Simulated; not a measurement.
Method: DFT PBE, scalar-relativistic, plane waves, PAW. All cells share a 420 eV cutoff and Γ-centred k meshes spaced about 0.3 Å⁻¹ or finer (0.25 for metals, 2π included). No spin polarisation.

These are static total energies at zero pressure.

Two forms of CdGa2O2 were relaxed alike.

A.

```
CELL_PARAMETERS angstrom
3.28887 0.00000 0.00000
0.00064 4.07075 0.00000
0.47198 1.87024 6.83748
ATOMIC_POSITIONS crystal
Cd 0.00000 0.00000 0.00000
Ga 0.76681 0.80701 0.37352
Ga 0.23319 0.19299 0.62648
O 0.75246 0.26561 0.46688
O 0.24754 0.73439 0.53312
```

B.

```
CELL_PARAMETERS angstrom
3.10490 0.00000 0.00000
-1.55245 2.68892 0.00000
0.00000 0.00000 9.36513
ATOMIC_POSITIONS crystal
Cd 0.00000 0.00000 0.00000
Ga 0.66667 0.33333 0.73848
Ga 0.33333 0.66667 0.26152
O 0.33333 0.66667 0.65847
O 0.66667 0.33333 0.34153
```

Question: Which would you expect to be lower, and how large is the difference?

Answer: A is lower, by 59 meV/atom. A has space group P-1 (No. 2), 18.3 Å³/atom and a gap of 0.22 eV on its mesh; B has space group P-3m1 (No. 164), 15.6 Å³/atom and no gap. Counting O atoms around Cd and Ga (those within 1.25 times the shortest such distance or 1.15 times the sum of covalent radii; a plus sign parts nearer from farther groups; the shortest distance is added where it exceeds 1.18 times the sum of covalent radii), A has Cd 6+6 from 3.8 Å, Ga 4 and B has Cd 6 from 3.7 Å, Ga 3. Both come from trial cells of a structure search.

Weakly bound directions are ill-defined at this level, which has no dispersion term (P-3m1), and this can change margins and order among such cells. Kohn–Sham gaps at this level usually fall short of measured ones. The zero gap of P-3m1 may come from the functional, which often closes small gaps, or the cell may be a true semimetal. Trial moments fell under 0.15 μB along the way in P-3m1; another start might hold them. Small gaps are read on the mesh alone, and bands can cross between its points. With atoms moved at random, A came back. B had no clear such test and can be a saddle point.

Wall-clock times, where recorded: PBE single point (2 runs, 5 atoms), 7.4 to 7.8 s each on one thread; PBE cell relaxation (2 runs, 5 atoms), 80 s to 13 min each on one thread; PBE phonon run, 26 min on 3 threads. They ran on Arm Neoverse V2. Launch command of the longest: `dft run input.yaml --threads 3 --pin off --max-ram 7680MiB --backend cpu --events-out ev --progress --plain --runs-dir out`. Each time covers all that its run computed. The hosts were shared, and the program was a development build.
